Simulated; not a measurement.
The calculation used DFT PBE, scalar-relativistic, plane waves, PAW. Settings: cutoff 420 eV, Γ-centred meshes spaced at most about 0.3 Å⁻¹, and about 0.25 Å⁻¹ or finer for metals (2π included), Gaussian smearing. No spin polarisation.

These are static total energies at zero pressure.

Compare these two cells of CsLi₃P₂, each relaxed at this level.

A.

```
CELL_PARAMETERS angstrom
7.88067 0.00000 0.00000
-3.94033 6.82486 0.00000
0.00000 0.00000 3.31520
ATOMIC_POSITIONS crystal
Cs 0.00000 0.00000 0.00000
Li 0.50000 0.00000 0.50000
Li 0.00000 0.50000 0.50000
Li 0.50000 0.50000 0.50000
P 0.33333 0.66667 0.50000
P 0.66667 0.33333 0.50000
```

B.

```
CELL_PARAMETERS angstrom
4.04493 2.33534 3.03758
-4.04493 2.33534 3.03758
0.00000 -4.67069 3.03758
ATOMIC_POSITIONS crystal
Cs 0.50000 0.50000 0.50000
Li 0.00000 0.00000 0.50000
Li 0.50000 0.00000 0.00000
Li 0.00000 0.50000 0.00000
P 0.12609 0.12609 0.12609
P 0.87391 0.87391 0.87391
```

**Question.** Which is lower in energy, and by how much?

**Answer.** B is lower, by 0.35 eV/atom. A has space group P6/mmm (No. 191), 29.7 Å³/atom and no gap on its mesh; B has space group R-3m (No. 166), 28.7 Å³/atom and a gap of 0.83 eV. Counting P atoms around Cs and Li (those within 1.25 times the shortest such distance or 1.15 times the sum of covalent radii; the shortest distance is added where it is long for a bond), A has Cs 12 from 4.8 Å, Li 2 and B has Cs 2, Li 2. B holds P–P pairs (shortest 2.30 Å); in A the shortest P–P distance is 3.32 Å. The denser one is the lower, and pressure would at first widen the difference. In A, Cs has 2 Cs at 3.32 Å; around Li lie 2 P at 2.27 Å; around P lie 3 Li at 2.27 Å. In B, around Cs lie 2 P at 3.41 Å and 12 Li at 3.83–4.04 Å; Li has 2 P at 2.36 Å, 2 P at 3.55 Å, 8 Li at 3.83–4.04 Å and 4 Cs at 3.83–4.04 Å; P has 1 P at 2.30 Å, 3 Li at 2.36 Å and 1 Cs at 3.41 Å. Both come from invented guesses.

Kohn–Sham gaps at this level usually fall short of measured ones. Cells relaxed within their symmetry can be saddle points.
